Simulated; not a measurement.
## Forms of In2Hg2IBr3: one energy to predict

Computed with an electronic-structure code, DFT PBE, scalar-relativistic, plane waves, PAW. All cells share a 420 eV cutoff and Γ-centred k meshes spaced about 0.3 Å⁻¹ or finer (0.25 for metals, 2π included). No spin polarisation.

All energies are static (0 K, no zero-point motion). Rows are sorted by volume; energies count from the lowest form computed. Coordination counts Br or I atoms around Hg and In (for each partner element, those within 1.25 times its shortest distance or 1.15 times the sum of covalent radii, where it is the nearest in units of that sum or under 1.3; a plus sign parts groups by distance over the sum of covalent radii; the shortest distance is added where it exceeds 1.18 times the sum of covalent radii; a slash parts the counts of unlike sites).

| row | form | source | atoms | coordination | V (Å³/atom) | gap on mesh (eV) | ΔE (meV/atom) |
| --- | --- | --- | --- | --- | --- | --- | --- |
| 1 | P-3m1 | invented | 8 | In 1+6, Hg 4 from 3.1 Å | 31.4 | 0 | 75 |
| 2 | Fmm2 | invented | 8 | In 2, Hg 2 | 40.2 | 1.51 | 37 |
| 3 | P3m1 | invented | 8 | In 3, Hg 3 from 4.4 Å/6 | 40.3 | 0.44 | 62 |
| 4 | P4/mmm | invented | 8 | In 1, Hg 1 | 43.3 | 0.95 | ? |
| 5 | R-3m | invented | 8 | In 4, Hg 3 from 5.0 Å | 65.7 | 0.29 | 0 |

The cell of row 4:

Space group P4/mmm (No. 123). a = 5.023 Å, b = 5.023 Å, c = 13.739 Å, α = 90.00°, β = 90.00°, γ = 90.00°
```tsv
atom	site	symmetry	x	y	z
In	2h	4mm	0.5000	0.5000	0.7065
Hg	2g	4mm	0.0000	0.0000	0.9066
I	1c	4/mmm	0.5000	0.5000	0.0000
Br	2g	4mm	0.0000	0.0000	0.2799
Br	1d	4/mmm	0.5000	0.5000	0.5000
```

Question: How far above the lowest form does the open row lie?

Answer: 25 meV/atom, which puts it above row 5 and below row 2. The shortest distance is 2.56 Å (Hg–Br) in row 4 and 2.73 Å (In–Br) in the lowest form (row 5).

An observed structure of this formula, if there is one, may be missing.

No dispersion correction is applied, so the spacing and binding between layers, chains or molecules are poorly described (P4/mmm, Fmm2, P3m1), and this can change margins and order among such cells. These runs have no spin–orbit coupling, which can matter for Hg and I. Kohn–Sham gaps at this level usually fall short of measured ones. The missing spin–orbit coupling can work the other way here. Hg atoms have no neighbour within bonding distance in R-3m, P3m1, so such a cell has in effect fallen apart. Cells relaxed within their symmetry can be saddle points. Some structure types and database cells were kept out of the candidates from the start, so a known form may be missing.

Run times: 10 of the runs behind this (PBE cell relaxation; inputs of 8 atoms) took 18 to 96 s of wall time each (median 56 s), on one thread of Intel Xeon 6975P-C (Granite Rapids). Launch command: `dft run input.yaml --threads 1 --pin off --max-ram 2560MiB --backend cpu --events-out ev --progress --plain --runs-dir out`. The hosts were shared, and the program was a development build.
